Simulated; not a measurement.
K2Te in the antifluorite structure

Level of theory: DFT, PBEsol, scalar-relativistic, no spin polarisation; plane waves to 420 eV with PAW datasets, 8×8×8 k-mesh, Gaussian smearing of 0.05 eV. The datasets are the program's generated set soft_2.

```yaml
crystal:
  lattice:
    - [0.00000, 4.04640, 4.04640]
    - [4.04640, 0.00000, 4.04640]
    - [4.04640, 4.04640, 0.00000]
  atoms:
    - { symbol: K, position: [0.25000, 0.25000, 0.25000] }
    - { symbol: K, position: [0.75000, 0.75000, 0.75000] }
    - { symbol: Te, position: [0.00000, 0.00000, 0.00000] }
```

The start was a prototype's sites filled with these elements; the Crystallography Open Database holds the compound in this structure.

Elastic constants come from the stress of slightly strained cells with relaxed atoms, in GPa, Voigt order xx, yy, zz, yz, xz, xy in the Cartesian frame of the vectors above.

```
24.1  9.3  9.3  0.0  0.0  0.0
 9.3 24.1  9.3  0.0  0.0  0.0
 9.3  9.3 24.1  0.0  0.0  0.0
 0.0  0.0  0.0  6.7  0.0  0.0
 0.0  0.0  0.0  0.0  6.7  0.0
 0.0  0.0  0.0  0.0  0.0  6.7
```

Problem. Work out the Voigt, Reuss and Hill moduli.

Solution. Voigt: K = (C11 + C22 + C33 + 2(C12 + C13 + C23))/9 = 14.2 GPa, G = (C11 + C22 + C33 − C12 − C13 − C23 + 3(C44 + C55 + C66))/15 = 7.0 GPa. Reuss, from the compliances S = C⁻¹: K = 14.2 GPa, G = 7.0 GPa. Hill means: K = 14.2 GPa, G = 7.0 GPa.

Problem. And Young's modulus, Poisson's ratio, Pugh's ratio and the anisotropy?

Solution. E = 9KG/(3K + G) = 18.0 GPa, ν = (3K − 2G)/(6K + 2G) = 0.29, K/G = 2.04 (over the 1.75 that Pugh's rule, made for metals, takes as the line between brittle and ductile), universal anisotropy index 5G_V/G_R + K_V/K_R − 6 = 0.01. The eigenvalues of C are 6.7, 6.7, 6.7, 14.8, 14.8, 43 GPa, all positive.

Problem. What sound velocities and Debye temperature follow for a polycrystal?

Solution. With a density of 2.579 g/cm³ (mean mass 68.6 u, 44.17 Å³/atom), K = 14.25 and G = 6.99 GPa from the unrounded constants, v_l = √((K + 4G/3)/ρ) = 3020 m/s and v_t = √(G/ρ) = 1650 m/s. The mean [(1/v_l³ + 2/v_t³)/3]^(−1/3) is 1840 m/s, and θ_D = (ħ/k_B)(6π²/V)^(1/3) v_m ≈ 150 K, with V the volume an atom. This is the low-temperature, elastic estimate.

For a cubic crystal three numbers say it all: C11 = 24.1, C12 = 9.3, C44 = 6.7 GPa. K = (C11 + 2C12)/3 = 14.2 GPa. The two shear moduli are C44 and C′ = (C11 − C12)/2 = 7.4 GPa, so Zener's ratio C44/C′ is 0.91: nearly isotropic. The Cauchy pressure C12 − C44 is 2.6 GPa; pair forces would make it zero if every atom sat on a centre of inversion, which isn't so here, so internal relaxation also enters.

The equation of state, an independent route, gives B0 = 14.3 GPa, against 14.2 GPa here.

No spin–orbit coupling, a notable omission for heavy elements.

Wall-clock times with 3 atoms in the input, where recorded: PBEsol single point (5 runs), 2.2 to 11 s each; PBEsol elastic-constant run, 51 s. They ran on 4 threads (processor not recorded). This isn't a like-for-like benchmark. The program was a development build.
